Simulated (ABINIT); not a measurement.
CoP:

```
Co P
1.0
     2.73911    0.00000    0.00000
     0.00000    2.73911    0.00000
     0.00000    0.00000    2.96042
Co P
1 1
Cartesian
  0.0000 0.0000 0.0000
  1.3696 1.3696 1.4802
```

The cell was built by a generator and needn't be a form met in nature.

Base run:

| Quantity | Value |
| --- | --- |
| Program | ABINIT 10.8.3 (patched build) |
| Functional | BLYP |
| Potentials or basis | JTH PAW PBE v2.0 |
| Cutoff | 844 eV |
| k mesh | 8 × 8 × 7 |
| Occupations | fermi-dirac, width 0.05 eV |
| Spin | collinear spin, ferromagnetic start |
| Starting moments | [2.0, 0.0] μB |

Its results: band gap on the k mesh none (metal or under the smearing width); pressure 13.5 GPa; net moment 0.30 μB per cell; site moments Co +0.31; P +0.00 μB.

Question: The run is repeated on the same cell with these changes: functional from BLYP to LDA. What comes out?

Answer: Band gap on the k mesh none (metal or under the smearing width); pressure -11.1 GPa; net moment 0.29 μB per cell; site moments Co +0.29; P +0.00 μB.

LDA binds more tightly than BLYP, so the same cell stands under less pressure.

Caveats: the PAW data sets were made with another functional, which shifts forces and pressure a little.

Wall times with 2 atoms in the input: LDA band structure, 2 min; BLYP band structure, 2.4 min. They ran on one thread of Arm Neoverse V2. Launch command: `abinit run.abi > log 2>&1`. This isn't a like-for-like benchmark. The hosts were shared, so the times are rough.
